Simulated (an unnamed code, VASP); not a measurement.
Two plane-wave programs on Ni

Contents of INCAR:

```
SYSTEM = Ni
  ALGO = Normal
  EDIFF = 1E-6
  ENCUT = 520
  GGA = PS
  ISIF = 2
  ISMEAR = -1
  LASPH = .True.
  LCHARG = .False.
  LREAL = .False.
  LWAVE = .False.
  NBANDS = 17
  NELM = 100
  PREC = Accurate
  SIGMA = 0.1
```

File KPOINTS:

```
k-points
0
Gamma
  17 17 9
  0 0 0
```

POSCAR

```
Ni
1.0
    2.4434674628      0.0000000000      0.0000000000
   -1.2217337314      2.1161048961      0.0000000000
    0.0000000000      0.0000000000      4.0175301701
Ni
2
Direct
    0.3333333333      0.6666666667      0.2500000000
    0.6666666667      0.3333333333      0.7500000000
```

Input for the unnamed code:

```yaml
crystal:
  lattice:
    - [2.4434674628, 0.0, 0.0]
    - [-1.2217337314, 2.1161048961, 0.0]
    - [0.0, 0.0, 4.0175301701]
  atoms:
    - { symbol: Ni, position: [0.3333333333, 0.6666666667, 0.25] }
    - { symbol: Ni, position: [0.6666666667, 0.3333333333, 0.75] }
hamiltonian:
  xc: pbesol
  pseudopotentials:
    kind: paw
    paw:
      Ni: "pseudopotentials/Ni.paw"
basis:
  ecutwfc: 420
  fft_grid_basis: typed
kpoints:
  mp_grid: { grid: [17, 17, 9], shift: [0, 0, 0] }
magnetization:
  spin_polarized: false
scf:
  occupations: { method: fermi_dirac, width: 0.1 }
  lower_state_search: "off"
output:
  stress: true
```

Alike in both runs: task single point; functional PBEsol; k mesh 17 × 17 × 9; occupations fermi-dirac, width 0.1 eV; no spin polarisation.

|  | VASP | unnamed code |
| --- | --- | --- |
| version | VASP 6.6.1 | unnamed code |
| potentials or method | VASP PAW PBE potentials, release 64 (Ni) | plane waves (420 eV) with PAW, scalar-relativistic |
| plane-wave cutoff (eV) | 520 | 420 |
| valence electrons in the cell | 20 | 36 |

```csv
,VASP,unnamed code,unnamed code less VASP
pressure (GPa),0.0,0.0,+0.04
```

The functional is the same, so the differences come from potentials, cutoffs and numerics. The two sets of potentials don't hold the same shells in valence. The unnamed code warned: «pseudo_functional_mismatch».

Caveats: the PAW data sets were made with another functional, which shifts forces and pressure a little (VASP); the run has no spin polarisation. Spin polarisation is off, so any magnetic state and its effect on volume and gap are missing.
